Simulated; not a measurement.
# HfAsRu: one candidate structure

Where does HfAsRu go from the start given, structure listed in a database for this formula (P-62m, No. 189)?

Computed with an electronic-structure code (DFT PBE, scalar-relativistic, plane waves, PAW, unless a step's input says otherwise).

Symmetry: P-62m, No. 189, hexagonal system. Conventional cell: a = 6.549 Å, b = 6.549 Å, c = 3.888 Å, α = 90.00°, β = 90.00°, γ = 120.00°. Hf (site symmetry m2m) is surrounded by 5 As at 2.74 to 2.76 Å and 6 Ru at 2.93 to 3.08 Å. As (site symmetry -6) is surrounded by 3 Ru at 2.52 Å and 6 Hf at 2.76 Å. As (site symmetry -62m) has 6 Ru at 2.52 Å and 3 Hf at 2.74 Å as nearest neighbours. Ru (site symmetry m2m) is surrounded by 4 As at 2.52 Å and 2 Ru at 2.79 Å.

As a file:

```cif
data_structure
_symmetry_space_group_name_H-M 'P-62m'
_symmetry_Int_Tables_number 189
_cell_length_a 6.5492
_cell_length_b 6.5492
_cell_length_c 3.8883
_cell_angle_alpha 90.000
_cell_angle_beta 90.000
_cell_angle_gamma 120.000
_cell_volume 144.43
loop_
_atom_site_label
_atom_site_type_symbol
_atom_site_symmetry_multiplicity
_atom_site_Wyckoff_symbol
_atom_site_fract_x
_atom_site_fract_y
_atom_site_fract_z
_atom_site_occupancy
Hf1 Hf 3 g 0.41910 0.41910 0.50000 1
As1 As 2 c 0.66667 0.33333 0.00000 1
As2 As 1 b 0.00000 0.00000 0.50000 1
Ru1 Ru 3 f 0.75417 0.75417 0.00000 1
```

The structure above is the start of the run; the results belong to its end.

Formation energies count from the elements, computed with the same settings in runs not shown here.

| quantity | value |
| --- | --- |
| cell | a = 6.589 Å, b = 6.589 Å, c = 3.916 Å, α = 90.00°, β = 90.00°, γ = 120.00° |
| space group | P-62m (No. 189) |
| volume | 16.36 Å³/atom |
| gap on the mesh | none (metal) |
| formation energy from the elements | -0.759 eV/atom |

**Reading.** The space group stayed P-62m, and from the first guess the volume went from 16.05 to 16.36 Å³/atom. With -0.76 eV/atom it lies under the elements, which doesn't yet make it stable against other compounds of them. The runs treat Hf without spin-orbit coupling.

Q: Write the input and the launch command of the relaxation that these results rest on.

The input that was run (others would do too):

The input, input.yaml:

```yaml
crystal:
  lattice:
    - [6.5492161754, 0.0, 0.0]
    - [-3.2746080877, 5.6717875828, 0.0]
    - [0.0, 0.0, 3.8882958]
  atoms:
    - { symbol: Hf, position: [0.41909885, 0.41909885, 0.5] }
    - { symbol: Hf, position: [0.58090115, 0.0, 0.5] }
    - { symbol: Hf, position: [0.0, 0.58090115, 0.5] }
    - { symbol: As, position: [0.66666667, 0.33333333, 0.0] }
    - { symbol: As, position: [0.33333333, 0.66666667, 0.0] }
    - { symbol: As, position: [0.0, 0.0, 0.5] }
    - { symbol: Ru, position: [0.7541705, 0.7541705, 0.0] }
    - { symbol: Ru, position: [0.24582949, 0.0, 0.0] }
    - { symbol: Ru, position: [0.0, 0.24582949, 0.0] }
basis:
  ecutwfc: 420
kpoints:
  mp_grid: { grid: [6, 6, 10] }
hamiltonian:
  xc: pbe
scf:
  occupations: { method: gaussian, width: 0.1 }
output:
  forces: true
  stress: true
  eigenvalues: true
relax:
  adjacent_minimum: "off"
  f_tol: 0.01
  max_steps: 80
  cell: { stress_tol: 0.05 }
```

The run is started by

```bash
dft run input.yaml --threads 1 --pin off --max-ram 2560MiB --backend cpu --events-out ev --progress --plain --runs-dir out
```

Wall time of the runs with 9 atoms in the input: PBE single point, 23 s; PBE cell relaxation, 10 min. They ran on one thread of Arm Neoverse V1. Each time covers all that its run computed. The hosts were shared with other jobs. The program was a development build.
